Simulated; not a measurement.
SnGeO₄ on the sites of tetragonal HfO2 (relaxed group P-4m2) (it has left that coordination), relaxed with r2SCAN. Sn has 4 O at 1.95 Å; Ge has 4 O at 1.86 Å; O has 2 Sn at 1.95 Å; O has 2 Ge at 1.86 Å.

Space group P-4m2 (No. 115). a = 3.368 Å, b = 3.368 Å, c = 5.679 Å, α = 90.00°, β = 90.00°, γ = 90.00°
```csv
atom,site,symmetry,x,y,z
Sn,1c,-4m2,0.5000,0.5000,0.5000
Ge,1a,-4m2,0.0000,0.0000,0.0000
O,2g,2mm.,0.5000,0.0000,0.6727
O,2g,2mm.,0.0000,0.5000,0.8595
```

4 runs of the program on this cell differ in the functional (and in the settings that go with it). Levels are in eV from each run's valence top; v1 is the last filled band, c1 the first empty one.

Run A, mean stress +8.6 GPa (compression positive):

| point | v5 | v3 | v1 | c1 | c2 | c3 |
| --- | --- | --- | --- | --- | --- | --- |
| Γ | -1.98 | -0.35 | -0.12 | 0.99 | 4.12 | 6.20 |
| X | -1.28 | -1.06 | -0.96 | 3.61 | 4.72 | 7.33 |
| M | -2.09 | -1.03 | 0.00 | 6.66 | 6.78 | 7.23 |

Run B, mean stress -2.0 GPa (compression positive):

| point | v5 | v3 | v1 | c1 | c2 | c3 |
| --- | --- | --- | --- | --- | --- | --- |
| Γ | -2.08 | -0.20 | -0.13 | 3.33 | 6.73 | 8.80 |
| X | -1.38 | -1.04 | -0.97 | 6.16 | 7.38 | 10.05 |
| M | -2.22 | -1.00 | 0.00 | 9.68 | 9.72 | 9.84 |

Run C, mean stress 0.0 GPa (compression positive):

| point | v5 | v3 | v1 | c1 | c2 | c3 |
| --- | --- | --- | --- | --- | --- | --- |
| Γ | -2.02 | -0.32 | -0.13 | 1.56 | 4.76 | 6.96 |
| X | -1.31 | -1.07 | -0.96 | 4.24 | 5.42 | 8.09 |
| M | -2.12 | -1.04 | 0.00 | 7.46 | 7.55 | 8.04 |

Run D, mean stress -1.9 GPa (compression positive):

| point | v5 | v3 | v1 | c1 | c2 | c3 |
| --- | --- | --- | --- | --- | --- | --- |
| Γ | -2.08 | -0.23 | -0.14 | 2.61 | 5.96 | 8.04 |
| X | -1.37 | -1.03 | -0.96 | 5.40 | 6.60 | 9.28 |
| M | -2.21 | -1.00 | 0.00 | 8.90 | 8.93 | 9.08 |

Question: Match the runs to PBE, r2SCAN, HSE06, PBE0.

Answer: A is PBE, B is PBE0, C is r2SCAN, D is HSE06. In order of the gap: PBE 0.99, r2SCAN 1.56, HSE06 2.61, PBE0 3.33 eV. The stress vanishes for r2SCAN, which relaxed the cell.

Simulation only: spin-unpolarised, and no claim that this is the phase found in nature.

No spin-orbit coupling is included; it can move band edges with weight on the heavy atoms by tenths of an eV.

The stress of a hybrid is loosely converged in these runs.

The meshes of the hybrids are coarse, so their gaps aren't converged to the digits shown.

Wall-clock times with 6 atoms in the input: PBE band structure, 4.8 s; r2SCAN single point, 8 s; r2SCAN relaxation, 22 s; PBE0 single point, 44 s; HSE06 single point, 45 s; PBE relaxation, 63 s. They ran on 4 threads of Arm Neoverse V2. Launch command: `dft run input.yaml --threads 4 --pin off --max-ram 6451MiB --backend cpu --events-out ev --progress --plain --runs-dir out`. The times give a sense of scale, and aren't a controlled comparison. The hosts were shared with other jobs. The program was a development build.
